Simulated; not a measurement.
## Ga$_{2}$SiS (P-4m2) at 3 levels of theory

One geometry, relaxed with PBE; plane waves with PAW potentials, scalar-relativistic. No spin polarisation. Gaps are the least over mesh and band path; pressure is positive in compression, and isn't given for hybrids.

```cif
data_structure
_symmetry_space_group_name_H-M 'P-4m2'
_symmetry_Int_Tables_number 115
_cell_length_a 4.0749
_cell_length_b 4.0749
_cell_length_c 5.3936
_cell_angle_alpha 90.000
_cell_angle_beta 90.000
_cell_angle_gamma 90.000
_cell_volume 89.56
loop_
_atom_site_label
_atom_site_type_symbol
_atom_site_symmetry_multiplicity
_atom_site_Wyckoff_symbol
_atom_site_fract_x
_atom_site_fract_y
_atom_site_fract_z
_atom_site_occupancy
Ga1 Ga 2 g 0.00000 0.50000 0.23048 1
Si1 Si 1 a 0.00000 0.00000 0.00000 1
S1 S 1 c 0.50000 0.50000 0.50000 1
```

```
 level  cutoff (eV)   k mesh  gap (eV)  pressure (GPa)
   PBE          420  10×10×8      0.35             0.0
PBEsol          420  10×10×8      0.25            -2.6
 HSE06          420    6×6×4      1.03               -
```

The structure comes from a generated guess; another structure or a mixture of phases may lie lower.

Wall-clock times with 4 atoms in the input, where recorded: PBE cell relaxation (2 runs), 13 to 93 s each; PBEsol single point, 2.3 min; PBE single point, 2.3 min; HSE06 single point, 21 min. They ran on one thread of Arm Neoverse V2. The times give a sense of scale, and aren't a controlled comparison. The hosts were shared with other jobs. The program was a development build.
